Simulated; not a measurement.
**As started on a Ga site in zincblende GaAs, 64 atoms, charge +3**

Method: DFT, PBEsol, PAW, plane waves.

Command:

```sh
dft run in.yaml --threads 8 --pin off --max-ram 118750MiB --runs-dir r --events-out ev --progress --plain --backend cuda --devices 0, --max-vram 170GiB
```

The input less its lattice and atoms (starting moments on atoms near the defect: 1 μB in all):

```yaml
crystal:
  symmetry: { detect: false }
kpoints:
  mp_grid: { grid: [1, 1, 1], shift: [0.25, 0.25, 0.25] }
hamiltonian:
  xc: pbesol
total_charge: 3
magnetization:
  spin_polarized: true
scf:
  occupations: { method: fermi_dirac, width: 0.01 }
relax:
  f_tol: 0.03
  max_steps: 80
  escape_saddle: false
  adjacent_minimum: "off"
output:
  forces: true
  eigenvalues: true
  populations: true
  charged_corrections: { epsilon: 12.9 }
```

Start:

```
Ga As
1.0
    11.32000    0.00000    0.00000
     0.00000   11.32000    0.00000
     0.00000    0.00000   11.32000
Ga As
31 33
Direct
  0.99997 0.00124 0.00050
  0.00052 0.00171 0.50045
  0.99999 0.50247 0.00117
  0.00012 0.50150 0.50116
  0.49894 0.00053 0.00342
  0.50010 0.00073 0.49866
  0.50212 0.49748 0.00095
  0.25122 0.24957 0.99898
  0.25233 0.24881 0.50140
  0.24731 0.75272 0.99906
  0.25082 0.75166 0.50112
  0.75080 0.24876 0.99885
  0.74818 0.25012 0.49919
  0.74818 0.75242 0.99909
  0.74685 0.74817 0.49601
  0.24787 0.99875 0.25089
  0.24989 0.99878 0.74899
  0.25201 0.49903 0.25019
  0.24869 0.49684 0.74936
  0.75093 0.99958 0.25063
  0.74805 0.00096 0.74956
  0.74982 0.49987 0.24991
  0.75107 0.50105 0.75058
  0.00048 0.25100 0.25131
  0.00058 0.24843 0.74908
  0.99876 0.74826 0.24937
  0.99814 0.74727 0.74913
  0.50333 0.25118 0.24837
  0.49758 0.24905 0.74579
  0.49808 0.74998 0.24910
  0.50207 0.75150 0.74987
  0.49930 0.49865 0.49935
  0.12435 0.12203 0.12374
  0.12645 0.12669 0.62309
  0.12602 0.62267 0.12372
  0.12799 0.62368 0.62517
  0.62366 0.12350 0.12210
  0.62569 0.12639 0.62721
  0.62506 0.62689 0.12711
  0.62247 0.62499 0.62492
  0.37360 0.37484 0.12707
  0.37596 0.37598 0.62523
  0.37490 0.87575 0.12737
  0.37465 0.87200 0.62457
  0.87450 0.37566 0.12757
  0.87455 0.37352 0.62415
  0.87213 0.87349 0.12850
  0.87703 0.87287 0.62522
  0.37446 0.12639 0.37358
  0.37548 0.12347 0.87542
  0.37375 0.62527 0.37274
  0.38062 0.62458 0.87389
  0.87686 0.12826 0.37594
  0.87476 0.12495 0.87603
  0.87608 0.62527 0.37469
  0.87442 0.62537 0.87693
  0.12509 0.37640 0.37457
  0.12557 0.37664 0.87555
  0.12621 0.87839 0.37305
  0.12574 0.87518 0.87678
  0.62734 0.37524 0.37478
  0.62700 0.38067 0.87340
  0.62640 0.87186 0.37475
  0.62491 0.87953 0.87664
```

Steps:

```tsv
step	energy less the first (eV)	largest force component (eV/Å)
start	0.000	0.884
1	-0.642	0.172
2	-0.670	0.109
3	-0.674	0.007
```

A structure on the way, about -0.64 eV from the start:

```xyz
64
Lattice="11.3200 0.0000 0.0000 0.0000 11.3200 0.0000 0.0000 0.0000 11.3200" Properties=species:S:1:pos:R:3 pbc="T T T"
Ga    0.0144    0.0173    0.0060
Ga   11.3186    0.0047    5.6522
Ga    0.0053    5.6672    0.0125
Ga    0.0101    5.6646    5.6695
Ga    5.6481    0.0090    0.0159
Ga    5.6593    0.0087    5.6613
Ga    5.6625    5.6553   11.3126
Ga    2.8174    2.8189   11.3062
Ga    2.8176    2.7947    5.6094
Ga    2.8100    8.5193   11.3036
Ga    2.8167    8.5205    5.7220
Ga    8.5172    2.8126   11.3042
Ga    8.5063    2.8252    5.7031
Ga    8.4973    8.5081    0.0024
Ga    8.5083    8.5325    5.5842
Ga    2.8033   11.3006    2.8264
Ga    2.8212   11.3183    8.5069
Ga    2.8170    5.6004    2.8076
Ga    2.8101    5.7089    8.5110
Ga    8.5194   11.3127    2.8077
Ga    8.4979    0.0105    8.5050
Ga    8.5174    5.7100    2.8078
Ga    8.5140    5.5987    8.5427
Ga   11.3164    2.8258    2.8293
Ga    0.0078    2.8274    8.4957
Ga   11.3132    8.4919    2.8203
Ga   11.3116    8.5036    8.4944
Ga    5.6178    2.8125    2.8026
Ga    5.7102    2.8141    8.4914
Ga    5.7040    8.5020    2.8054
Ga    5.6092    8.5045    8.5265
As    5.6764    5.6835    5.6876
As    1.4090    1.4123    1.4133
As    1.4245    1.4172    7.0827
As    1.4296    7.0866    1.4159
As    1.3961    7.0814    7.0825
As    7.0860    1.4184    1.4091
As    7.0882    1.3950    7.0742
As    7.0754    7.0709    1.3886
As    7.1342    7.1241    7.1121
As    4.2379    4.2326    1.3811
As    4.2207    4.2175    7.0871
As    4.2375    9.8882    1.4252
As    4.2443    9.9243    7.0865
As    9.8913    4.2317    1.4201
As    9.9244    4.2471    7.0814
As    9.9265    9.9090    1.3974
As    9.8959    9.9073    7.0854
As    4.2397    1.3809    4.2266
As    4.2435    1.4272    9.8880
As    4.2106    7.0882    4.2138
As    4.2279    7.0786    9.9353
As    9.8863    1.4243    4.2386
As    9.9290    1.4068    9.9033
As    9.9342    7.0733    4.2505
As    9.9067    7.0897    9.9079
As    1.3963    4.2332    4.2419
As    1.4207    4.2478    9.8908
As    1.4185    9.8861    4.2386
As    1.3980    9.9118    9.9059
As    7.0943    4.2281    4.2208
As    7.0697    4.2217    9.9305
As    7.0723    9.9384    4.2316
As    7.0831    9.9093    9.9063
```

End:

```xyz
64
Lattice="11.3200 0.0000 0.0000 0.0000 11.3200 0.0000 0.0000 0.0000 11.3200" Properties=species:S:1:pos:R:3 pbc="T T T"
Ga    0.0011    0.0012   11.3191
Ga    0.0075    0.0096    5.6495
Ga    0.0077    5.6516    0.0086
Ga    0.0065    5.6648    5.6628
Ga    5.6508    0.0096    0.0084
Ga    5.6637    0.0072    5.6623
Ga    5.6632    5.6645    0.0052
Ga    2.8174    2.8178   11.3066
Ga    2.8078    2.8079    5.5959
Ga    2.8280    8.4981    0.0008
Ga    2.8167    8.5107    5.7085
Ga    8.4971    2.8281    0.0017
Ga    8.5079    2.8186    5.7085
Ga    8.5010    8.5027    0.0045
Ga    8.5236    8.5247    5.6118
Ga    2.8177   11.3086    2.8162
Ga    2.8277    0.0033    8.4959
Ga    2.8086    5.5986    2.8070
Ga    2.8159    5.7096    8.5091
Ga    8.4978    0.0047    2.8254
Ga    8.5014    0.0078    8.4998
Ga    8.5087    5.7113    2.8156
Ga    8.5242    5.6154    8.5222
Ga   11.3076    2.8187    2.8165
Ga    0.0040    2.8278    8.4955
Ga    0.0043    8.4975    2.8250
Ga    0.0069    8.5007    8.4986
Ga    5.5986    2.8098    2.8076
Ga    5.7100    2.8173    8.5071
Ga    5.7107    8.5082    2.8155
Ga    5.6167    8.5231    8.5212
As    5.6753    5.6760    5.6750
As    1.4092    1.4080    1.4072
As    1.4256    1.4234    7.0787
As    1.4263    7.0800    1.4225
As    1.4008    7.0773    7.0762
As    7.0812    1.4245    1.4230
As    7.0785    1.3990    7.0761
As    7.0790    7.0776    1.3968
As    7.1125    7.1103    7.1083
As    4.2348    4.2333    1.3831
As    4.2220    4.2218    7.0766
As    4.2420    9.8895    1.4195
As    4.2469    9.9208    7.0741
As    9.8907    4.2411    1.4197
As    9.9227    4.2446    7.0738
As    9.9098    9.9084    1.4145
As    9.9096    9.9084    7.0853
As    4.2353    1.3842    4.2323
As    4.2422    1.4200    9.8891
As    4.2234    7.0775    4.2219
As    4.2466    7.0751    9.9190
As    9.8910    1.4209    4.2404
As    9.9097    1.4159    9.9073
As    9.9230    7.0753    4.2430
As    9.9104    7.0865    9.9080
As    1.3854    4.2338    4.2325
As    1.4204    4.2411    9.8903
As    1.4207    9.8909    4.2402
As    1.4165    9.9081    9.9066
As    7.0775    4.2244    4.2224
As    7.0759    4.2450    9.9194
As    7.0761    9.9215    4.2428
As    7.0867    9.9098    9.9077
```

The calculation finished and met its thresholds.

Time: 7.7 s of wall time on one NVIDIA GB200 with 8 processor threads, on a host shared with other runs; peak host memory 2.2 GiB.

Question: How much energy did the relaxation gain, and which atom moved most?

Answer: 0.67 eV in 3 steps, from a start with small random displacements; atom 28 (Ga) moved 0.10 Å, the median atom 0.04 Å (drift of the whole cell removed).

The moment started at 1 μB and ended at 0.4 μB; no other spin state is shown. The one k point has no symmetry partners, which can distort the end along one axis.
